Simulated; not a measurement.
All numbers below come from DFT PBE, scalar-relativistic, plane waves, PAW. Cutoff 420 eV, Γ-centred meshes of about 0.25 Å⁻¹ or finer for metals and 0.3 Å⁻¹ for insulators (2π included), Gaussian smearing. No spin polarisation.

These are static total energies at zero pressure.

Two relaxed structures of Si4N:

A.

```
Si N
1.0
    -3.82937    3.82937    2.61263
     3.82937   -3.82937    2.61263
     3.82937    3.82937   -2.61263
Si N
8 2
Direct
  0.76762 0.37024 0.22873
  0.12024 0.39151 0.10262
  0.14151 0.53888 0.77127
  0.60849 0.71112 0.72873
  0.62976 0.85849 0.39738
  0.46111 0.23238 0.60262
  0.28889 0.01762 0.89738
  0.98238 0.87976 0.27127
  0.75000 0.25000 0.50000
  0.00000 0.00000 0.00000
```

B.

```
Si N
1.0
     2.83590    0.00000    0.00000
    -1.41795    2.45596    0.00000
     0.00000    0.00000   21.32179
Si N
8 2
Direct
  0.33333 0.66667 0.04891
  0.33333 0.66667 0.16681
  0.00000 0.00000 0.37598
  0.00000 0.00000 0.26298
  0.66667 0.33333 0.95109
  0.66667 0.33333 0.83319
  0.00000 0.00000 0.62402
  0.00000 0.00000 0.73702
  0.66667 0.33333 0.40363
  0.33333 0.66667 0.59637
```

Question: Which is lower in energy, and by how much?

Answer: A is lower, by 47 meV/atom. A has space group I4_1/a (No. 88), 15.3 Å³/atom and no gap on its mesh; B has space group P-3m1 (No. 164), 14.9 Å³/atom and no gap. Counting Si atoms around N (those within 1.25 times the shortest such distance or 1.15 times the sum of covalent radii), A has N 4 and B has N 3. A holds Si–Si bonds in all directions (shortest 2.32 Å); B holds Si–Si nets (shortest 2.41 Å). In A, Si has 1 N at 1.90 Å and 3 Si at 2.32–2.40 Å; N is surrounded by 4 Si at 1.90 Å. In B, Si on its first site is surrounded by 4 Si at 2.51–2.65 Å and 6 Si at 2.84 Å; Si on its second site is surrounded by 4 Si at 2.51–2.62 Å and 6 Si at 2.84 Å; N has 3 Si at 1.74 Å; 2 more sites not described. Both come from trial cells of a structure search, whose lowest cell (P-1, 15.2 Å³/atom) lies 41 meV/atom below the lower of the two.

No dispersion correction is applied, so the spacing and binding between layers, chains or molecules are poorly described (P-3m1), and this can change margins and order among such cells. Trial moments fell under 0.15 μB along the way in I4_1/a and P-3m1; another start might hold them. With atoms moved at random, B (by 88 meV/atom) fell into a lower structure. A had no clear such test and can be a saddle point. Some structure types and database cells were kept out of the candidates from the start, so a known form may be missing.

The order appears to be set by the silicon framework rather than by nitrogen. B gives N three short bonds of 1.74 Å, close to those in ordinary silicon nitride, whereas the four Si–N contacts of 1.90 Å in A are stretched and weak. A nevertheless lies lower, probably because its Si atoms keep near-tetrahedral, directional bonding, while B forces part of its silicon into crowded, metal-like packing with long Si–Si contacts.

The missing gap in A fits simple electron counting: nitrogen bonded to four Si atoms brings one electron more than the network's bonds can hold, and this enters antibonding or conduction states, much as from a donor.

The 47 meV/atom preference applies only to the two structures as relaxed. B's descent of 88 meV/atom takes it below A and to the level of the lowest search cell, which suggests that the two may be the same structure. Stability against separation into silicon and Si3N4 remains untested.

Wall-clock times with 10 atoms in the input, where recorded: PBE single point (4 runs), 8.2 to 16 s each; PBE cell relaxation (3 runs), 97 s to 3.3 min each. They ran on one thread of Intel Xeon Platinum 8375C (Ice Lake). Launch command: `dft run input.yaml --threads 1 --pin off --max-ram 2560MiB --backend cpu --events-out ev --progress --plain --runs-dir out`. The times give a sense of scale, and aren't a controlled comparison. The hosts were shared with other jobs. The program was a development build.
